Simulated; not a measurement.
# LuSb (WC type): equation of state

An exercise on one series of results from a longer session: the logs are not shown, and one member is left open.

Computed with an electronic-structure code (DFT PBE, scalar-relativistic, plane waves, PAW, unless a step's input says otherwise).

2 further runs of the same task are left out: 1 that didn't finish, 1 set aside as unsound or not needed. Runs told in other sessions of the task aren't counted.

### The structure to begin with

It takes space group P-6m2 (No. 187, hexagonal). The conventional cell has a = 4.206 Å, b = 4.206 Å, c = 3.823 Å, α = 90.00°, β = 90.00°, γ = 120.00°. Lu (site symmetry -6m2) is surrounded by 6 Sb at 3.09 Å. Sb (site symmetry -6m2) is surrounded by 6 Lu at 3.09 Å.

Structure file:

```cif
data_structure
_symmetry_space_group_name_H-M 'P-6m2'
_symmetry_Int_Tables_number 187
_cell_length_a 4.2059
_cell_length_b 4.2059
_cell_length_c 3.8232
_cell_angle_alpha 90.000
_cell_angle_beta 90.000
_cell_angle_gamma 120.000
_cell_volume 58.57
loop_
_atom_site_label
_atom_site_type_symbol
_atom_site_symmetry_multiplicity
_atom_site_Wyckoff_symbol
_atom_site_fract_x
_atom_site_fract_y
_atom_site_fract_z
_atom_site_occupancy
Lu1 Lu 1 a 0.00000 0.00000 0.00000 1
Sb1 Sb 1 f 0.66667 0.33333 0.50000 1
```

This cell comes from an earlier session at PBE: 29.285 Å³/atom at 0.01 GPa, on a 10×10×8 mesh.

Volume factors to run: 0.980, 1.020, 0.960, 1.040, 1.070, 1.100, 0.945.

The first run:

Contents of input.yaml:

```yaml
crystal:
  lattice:
    - [4.1776286329, 0.0, 0.0]
    - [-2.0888143165, 3.6179325237, 0.0]
    - [0.0, 0.0, 3.7975838386]
  atoms:
    - { symbol: Lu, position: [0.0, 0.0, 0.0] }
    - { symbol: Sb, position: [0.6666666667, 0.3333333333, 0.5] }
basis:
  ecutwfc: 420
  ecutrho_ratio: 4
kpoints:
  mp_grid: { grid: [10, 10, 8] }
hamiltonian:
  xc: pbe
scf:
  occupations: { method: gaussian, width: 0.05 }
output:
  forces: true
  stress: true
  eigenvalues: true
relax:
  f_tol: 0.01
  max_steps: 40
  cell: { stress_tol: 0.1, fix: [volume] }
```

Run with:

```bash
> dft run input.yaml --threads 2 --pin off --max-ram 2662MiB --backend cpu --events-out ev --progress --plain --runs-dir out
```

Steps of the session up to this table: Volume × 0.980; Scaling the volume by 1.020; Volume × 0.960; Volume × 1.040; Volume × 1.070; Volume × 1.100; Scaling the volume by 0.945.

One table of the session follows, with a row left open; its other results are not shown here.

It belongs to the step «Energy and pressure against volume». 

| volume (Å³/atom) | energy (meV/atom) | pressure (GPa) |
| --- | --- | --- |
| 27.674 | 17.65 | 3.66 |
| 28.113 | 9.13 | 2.56 |
| 28.699 | ? | ? |
| 29.285 | 0.00 | 0.01 |
| 29.870 | 2.01 | -1.07 |
| 30.456 | 7.73 | -2.08 |
| 31.335 | 22.77 | -3.38 |
| 32.213 | 44.50 | -4.51 |

Q: Estimate the row for volume (Å³/atom) = 28.699 from the others.

Worked estimate for «energy (meV/atom)». A straight line through the neighbours (28.113, 9.13) and (29.285, 0.00) gives 9.13 + (0.00 − 9.13) × (28.699 − 28.113) / (29.285 − 28.113) = 4.56; a parabola fitted to 4 rows on both sides gives 2.27.

The run gave: energy (meV/atom): 2.24; pressure (GPa): 1.22. In «energy (meV/atom)» the line misses by +2.32 and the parabola by +0.03.

Wall time of the runs with 2 atoms in the input, where recorded: PBE fixed-volume relaxation (7 runs), 11 to 26 s each; PBE single point, 30 s. They ran on 2 threads of Arm Neoverse V2. Each time covers all that its run computed. The hosts were shared, and the program was a development build.
